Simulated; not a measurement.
The calculation used DFT PBE, scalar-relativistic, plane waves, PAW. Settings: cutoff 420 eV, Γ-centred meshes spaced at most about 0.3 Å⁻¹, and about 0.25 Å⁻¹ or finer for metals (2π included), Gaussian smearing. No spin polarisation in the final relaxations.

Temperature and zero-point effects are left out.

Compare these two cells of InTeO₂, each relaxed at this level.

A. Space group P4/mmm (No. 123), tetragonal, a = 4.664 Å, c = 3.274 Å. Around In lie 4 O at 2.33 Å, 2 In at 3.27 Å and 4 Te at 3.30 Å; Te has 4 O at 2.33 Å; O has 2 In at 2.33 Å and 2 Te at 2.33 Å.

B. Space group P4/mmm (No. 123), tetragonal, a = 3.489 Å, c = 5.400 Å. In has 4 O at 2.47 Å and 2 O at 2.70 Å; around Te lie 4 O at 2.47 Å and 2 O at 2.70 Å; around O on its first site lie 4 In at 2.47 Å and 2 Te at 2.70 Å; around O on its second site lie 4 Te at 2.47 Å and 2 In at 2.70 Å.

Task: Which form is favoured at zero pressure, and by what margin per atom?

Result: A is lower, by 88 meV/atom. A has space group P4/mmm (No. 123), 17.8 Å³/atom and no gap on its mesh; B has space group P4/mmm (No. 123), 16.4 Å³/atom and no gap. Counting O or Te atoms around In (for each partner element, those within 1.25 times its shortest distance or 1.15 times the sum of covalent radii, where it is the nearest in units of that sum or under 1.3; the shortest distance is added where it exceeds 1.18 times the sum of covalent radii), A has In 8 and B has In 6 from 2.5 Å. The lower one is the more open, so pressure narrows the difference. Both come from invented guesses. A third cell relaxed alike, in Pmmm, lies 121 meV/atom below the lower of the two.

Spin–orbit coupling, which can matter for Te, is left out. In P4/mmm at 17.8 Å³/atom, P4/mmm at 16.4 Å³/atom an odd number of electrons in the primitive cell allows no gap without spin; a larger cell or a magnetic state could open one. A magnetic state wasn't ruled out in cells without spin, among them P4/mmm at 17.8 Å³/atom, P4/mmm at 16.4 Å³/atom. Cells relaxed within their symmetry can be saddle points.

Timing: 3 of the runs behind this (PBE cell relaxation; inputs of 4 atoms) took 4.4 to 8 min of wall time each, on one thread of Intel Xeon at 2.5 GHz (Skylake/Cascade Lake). Launch command: `dft run input.yaml --threads 1 --pin off --max-ram 2560MiB --backend cpu --events-out ev --progress --plain --runs-dir out`. The hosts were shared, and the program was a development build.
